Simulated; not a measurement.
**A Cd vacancy in wurtzite CdS, 95 atoms, charge +1**

All numbers come from an electronic-structure code (PAW, plane waves, no spin–orbit coupling) at the single k point (¼, ¼, ¼) without its symmetry partners. The atoms were relaxed with PBEsol in a fixed cell; other functionals are single points on those atoms unless said otherwise. The valence top and gap of the host come from its small cell on a dense mesh, with the band extrema sought between the mesh points, lined up by the mean potential, PBEsol gap 1.09 eV, r²SCAN gap 1.70 eV. The charge correction uses an assumed dielectric constant of 9.0.

Cell: a = 12.371 Å, b = 14.284 Å, c = 13.421 Å, α = 90.00°, β = 90.00°, γ = 90.00°.

Nearest atoms after relaxation, from the placed atom (for vacancies from the middle of the vacant sites): S at 2.34 Å, S at 2.36 Å, S at 2.36 Å, S at 2.39 Å.

Chemical potentials μ are those of reference phases of the elements at zero temperature by the same functional (the usual solids, diamond for C, grey Sn, and the molecules H2, N2, O2, F2, Cl2, Br2 and S8).

```csv
functional,E(defect) − E(host) − Σ nμ + q·E_VBM (eV),monopole (eV),alignment (eV),formation energy at E_F = VBM (eV),moment (μB),"wall time, shared host"
PBEsol,4.45,0.17,-0.20,4.42,1.0,11 s on NVIDIA GB200 (relaxation)
```

Question: Estimate the formation energy and moment that r²SCAN gives on these atoms.

Answer: 4.81 eV at E_F = VBM (4.84 eV before the monopole term 0.17 eV and the alignment -0.20 eV), moment 1.2 μB.

r²SCAN one-electron levels near the gap (the ten most localised at most), from the host's valence top, not corrected for the charge's images:

| level (eV) | spin | filling | atoms sharing it | element of the atom with most weight |
| --- | --- | --- | --- | --- |
| -0.30 | down | 1.00 | 48.3 | spread |
| -0.26 | down | 1.00 | 41.1 | spread |
| -0.19 | up | 1.00 | 61.8 | spread |
| -0.15 | down | 0.88 | 9.0 | S |
| -0.11 | up | 0.12 | 65.3 | spread |
| -0.04 | down | 0.00 | 18.4 | S |
| -0.01 | down | 0.00 | 16.2 | S |

The charge may sit partly in a band of the host, at the cell's one k point and not at the band edge; then the formation energy is too high and the charge correction doesn't apply as it stands.

All elements are taken at their own reference at once; growth conditions shift these energies, within the limits that competing phases set.

One k point and a cell of this size can leave errors of several tenths of an eV in such numbers.
